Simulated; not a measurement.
## Relaxation of ScTe in the NiAs-type structure, step by step

The computed numbers are results of PBE, scalar-relativistic (no spin polarisation) in a plane-wave PAW code at 420 eV, 10×10×6 k-mesh, Gaussian smearing of 0.05 eV. The datasets are the program's generated set soft_2.

The compound is reported in the structure type of the start.

```yaml
crystal:
  lattice:
    - [4.3607668856, 0.0, 0.0]
    - [-2.1803834429, 3.7765349029, 0.0]
    - [0.0, 0.0, 6.07784144]
  atoms:
    - { symbol: Sc, position: [0.0, 0.0, 0.0] }
    - { symbol: Sc, position: [0.0, 0.0, 0.5] }
    - { symbol: Te, position: [0.3333333333, 0.6666666667, 0.25] }
    - { symbol: Te, position: [0.6666666667, 0.3333333333, 0.75] }
basis:
  ecutwfc: 420
  ecutrho_ratio: 4
kpoints:
  mp_grid: { grid: [10, 10, 6] }
hamiltonian:
  xc: pbe
scf:
  occupations: { method: gaussian, width: 0.05 }
output:
  forces: true
  stress: true
  eigenvalues: true
relax:
  f_tol: 0.01
  max_steps: 60
  cell: { stress_tol: 0.04 }
```

Launched as:
```sh
dft run input.yaml --threads 2 --pin off --max-ram 2662MiB --backend cpu --events-out ev --progress --plain --runs-dir out
```

Positions (Å) and forces (eV/Å) at the first step:

```xyz
4
Lattice="4.361 0.000 0.000 -2.180 3.777 0.000 0.000 0.000 6.078" Properties=species:S:1:pos:R:3:forces:R:3 pbc="T T T"
Sc    0.000    0.000    0.000    0.000    0.000    0.000
Sc    0.000    0.000    3.039    0.000    0.000    0.000
Te    0.000    2.518    1.519    0.000    0.000    0.000
Te    2.180    1.259    4.558    0.000    0.000    0.000
```

**Question.** Where does the relaxation end?

**Answer.** After 8 further evaluations the energy is 77.1 meV/atom lower and the largest force component 0.000 eV/Å; space group P6_3/mmc.
```xyz
4
Lattice="4.157 0.000 0.000 -2.078 3.600 0.000 0.000 0.000 6.896" Properties=species:S:1:pos:R:3 pbc="T T T"
Sc    0.000    0.000    0.000
Sc    0.000    0.000    3.448
Te    0.000    2.400    1.724
Te    2.078    1.200    5.172
```

The course:

| step | E − E(end) (meV/atom) | largest force component (eV/Å) | P (GPa) | a (Å) | b (Å) | c (Å) | accepted |
| --- | --- | --- | --- | --- | --- | --- | --- |
| 1 | 77.13 | 0.000 | 3.83 | 4.361 | 4.361 | 6.078 | yes |
| 2 | 32.76 | 0.000 | -0.20 | 4.369 | 4.369 | 6.380 | yes |
| 3 | 9.13 | 0.000 | -0.59 | 4.273 | 4.273 | 6.644 | yes |
| 4 | 0.53 | 0.000 | 0.08 | 4.156 | 4.156 | 6.886 | yes |
| 5 | 0.52 | 0.000 | 0.00 | 4.161 | 4.161 | 6.879 | yes |
| 6 | 0.03 | 0.000 | 0.05 | 4.161 | 4.161 | 6.879 | yes |
| 7 | 0.00 | 0.000 | 0.03 | 4.157 | 4.157 | 6.892 | yes |
| 8 | 0.00 | 0.000 | 0.00 | 4.157 | 4.157 | 6.896 | yes |
| 9 | 0.00 | 0.000 | 0.00 | 4.157 | 4.157 | 6.896 | yes |

Late in the path the plane-wave basis is renewed for the changed cell, which shifts energy and pressure at the same geometry (Pulay error), so rows before the renewal hold an offset.

Step 7 in full:

```xyz
4
Lattice="4.157 0.000 0.000 -2.078 3.600 0.000 0.000 0.000 6.892" Properties=species:S:1:pos:R:3:forces:R:3 pbc="T T T"
Sc    0.000    0.000    0.000    0.000    0.000    0.000
Sc    0.000    0.000    3.446    0.000    0.000    0.000
Te    0.000    2.400    1.723    0.000    0.000    0.000
Te    2.078    1.200    5.169    0.000    0.000    0.000
```

Run time: 42 s on 2 threads of Arm Neoverse V2 (shared host), peak memory 0.48 GiB.

Scalar-relativistic only: spin–orbit splittings of the heavy atoms' levels are missing.
